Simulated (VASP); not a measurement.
# Settings for TiS₂: self-consistent run

TiS₂, sheet, 3 atoms in the cell. LDA; PAW potentials Ti_sv, S (LDA set). VASP 6.6.1. The cell is changed on purpose: last atom moved by 0.05 Å along z.

Wanted: energy within 2 meV/atom.

What the run is for: energy.

POSCAR:
```
TiS2
1.0
    3.4257416928      0.0000000000      0.0000000000
   -1.7128708464     -2.9667793328      0.0000000000
    0.0000000000      0.0000000000    -18.8031642776
Ti S
1 2
Direct
    0.0000000000      0.0000000000      0.4999076600
    0.3333333300      0.6666666700      0.4254603000
    0.6666666700      0.3333333300      0.5718805700
```

The series start from Plane-wave cutoff (eV): 360; k-point mesh: 8 × 8 × 1; Precision mode (PREC): Accurate; Bands in all (NBANDS): 23; Electronic threshold (eV): 1e-6. Each series keeps the choices made before it, and each single choice may use up half of a tolerance.

## Plane-wave cutoff (eV)

| Plane-wave cutoff (eV) | Energy less reference (meV/atom) | SCF iterations | Time (s) |
|---|---|---|---|
| 280 | 5.6 | 29 | 19 |
| 320 | 3.5 | 29 | 20 |
| 360 | 2.6 | 30 | 36 |
| 410 | 1.2 | 30 | 36 |
| 500 | 0.1 | 30 | 64 |
| 620 (reference) | 0.0 | 29 | 68 |

Chosen: 500, the loosest value from which every tighter one stays within half of the tolerance.

## k-point mesh

| k-point mesh | Energy less reference (meV/atom) | SCF iterations | Time (s) |
|---|---|---|---|
| 3 × 3 × 1 | 106.1 | 27 | 18 |
| 4 × 4 × 1 | 49.2 | 31 | 24 |
| 5 × 5 × 1 | 22.0 | 29 | 29 |
| 6 × 6 × 1 | 10.3 | 29 | 39 |
| 8 × 8 × 1 | 2.8 | 30 | 64 |
| 9 × 9 × 1 | 1.6 | 30 | 63 |
| 12 × 12 × 1 | 0.3 | 29 | 94 |
| 15 × 15 × 1 (reference) | 0.0 | 30 | 135 |

Chosen: 12 × 12 × 1.

## All choices together

| Input | Energy less reference (meV/atom) | Time (s) |
|---|---|---|
| the program's defaults (naive) | 26.8 | 2.6 |
| chosen settings | 0.4 | 94 |
| reference settings throughout | 0.0 | 147 |

The chosen settings stay within the tolerance of the reference run, but the reference itself isn't shown to be converged in: Bands in all (NBANDS), Electronic threshold (eV).

## The input

INCAR:
```
SYSTEM = TiS2
GGA = CA
LDIPOL = .TRUE.
IDIPOL = 3
DIPOL = 0.5 0.5 0.499
ISMEAR = 0
SIGMA = 0.03
LWAVE = .FALSE.
LCHARG = .FALSE.
ISIF = 0
PREC = Accurate
LASPH = .TRUE.
LREAL = .FALSE.
ALGO = Normal
EDIFF = 1E-6
NELM = 120
GGA_COMPAT = .FALSE.
ENCUT = 500
EFERMI = MIDGAP
NELMDL = -8
NBANDS = 23
```

KPOINTS:
```
Automatic mesh
0
Gamma
  12 12 1
  0 0 0
```

Commands:
```
cat potpaw_LDA.64/Ti_sv/POTCAR potpaw_LDA.64/S/POTCAR > POTCAR
mpirun -np 1 vasp_std > vasp.out
```

Limits: The sheet's bonds weren't relaxed.

The chosen input took VASP 6.6.1 94 s on 1 core (AMD EPYC 9R45 (Zen 5)), a shared host.

## An input that fails: mixing far too strong

The electronic loop stops at its limit of 94 steps.

Changes against the starting input:
```
- NELM = 120
+ NELM = 94
+ IMIX = 1
+ AMIX = 1.5
+ BMIX = 0.0001
```
